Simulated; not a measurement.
The calculation used DFT PBE, scalar-relativistic, plane waves, PAW. All cells share a 420 eV cutoff and Γ-centred k meshes spaced at most about 0.3 Å⁻¹ (2π included). No spin polarisation.

Temperature and zero-point effects are left out.

Compare these two cells of TiBrF₃, each relaxed at this level.

1.

```cif
data_structure
_symmetry_space_group_name_H-M 'R3m:H'
_symmetry_Int_Tables_number 160
_cell_length_a 7.8132
_cell_length_b 7.8132
_cell_length_c 8.2293
_cell_angle_alpha 90.000
_cell_angle_beta 90.000
_cell_angle_gamma 120.000
_cell_volume 435.06
loop_
_atom_site_label
_atom_site_type_symbol
_atom_site_symmetry_multiplicity
_atom_site_Wyckoff_symbol
_atom_site_fract_x
_atom_site_fract_y
_atom_site_fract_z
_atom_site_occupancy
Ti1 Ti 3 a 0.00000 0.00000 0.00230 1
Br1 Br 3 a 0.00000 0.00000 0.71731 1
F1 F 9 b 0.42130 0.21065 0.40646 1
```

2.

```cif
data_structure
_symmetry_space_group_name_H-M 'P1'
_symmetry_Int_Tables_number 1
_cell_length_a 5.0759
_cell_length_b 5.0984
_cell_length_c 6.6478
_cell_angle_alpha 102.827
_cell_angle_beta 104.262
_cell_angle_gamma 111.456
_cell_volume 145.59
loop_
_atom_site_label
_atom_site_type_symbol
_atom_site_symmetry_multiplicity
_atom_site_Wyckoff_symbol
_atom_site_fract_x
_atom_site_fract_y
_atom_site_fract_z
_atom_site_occupancy
Ti1 Ti 1 a 0.01291 0.11945 0.60327 1
Br1 Br 1 a 0.64948 0.76553 0.26156 1
F1 F 1 a 0.92909 0.02994 0.82753 1
F2 F 1 a 0.03552 0.47773 0.62004 1
F3 F 1 a 0.37301 0.14135 0.61960 1
```

Problem. Which form is favoured at zero pressure, and by what margin per atom?

Solution. Cell 2 is lower, by 6 meV/atom. Cell 1 has space group R3m (No. 160), 29.0 Å³/atom and a gap of 3.63 eV on its mesh; cell 2 has space group P1 (No. 1), 29.1 Å³/atom and a gap of 3.60 eV. In cell 1, around Ti lie 3 F at 1.76 Å and 1 Br at 2.35 Å; Br has 1 Ti at 2.35 Å; around F lies 1 Ti at 1.76 Å. In cell 2, Ti has 3 F at 1.76 Å and 1 Br at 2.35 Å; around Br lies 1 Ti at 2.35 Å; F on its first site has 1 Ti at 1.76 Å; 2 more sites not described. Both come from invented guesses.

No dispersion correction is applied, so the spacing and binding between layers, chains or molecules are poorly described (R3m, P1), and this can change margins and order among such cells. Kohn–Sham gaps at this level usually fall short of measured ones. Cells relaxed within their symmetry can be saddle points.
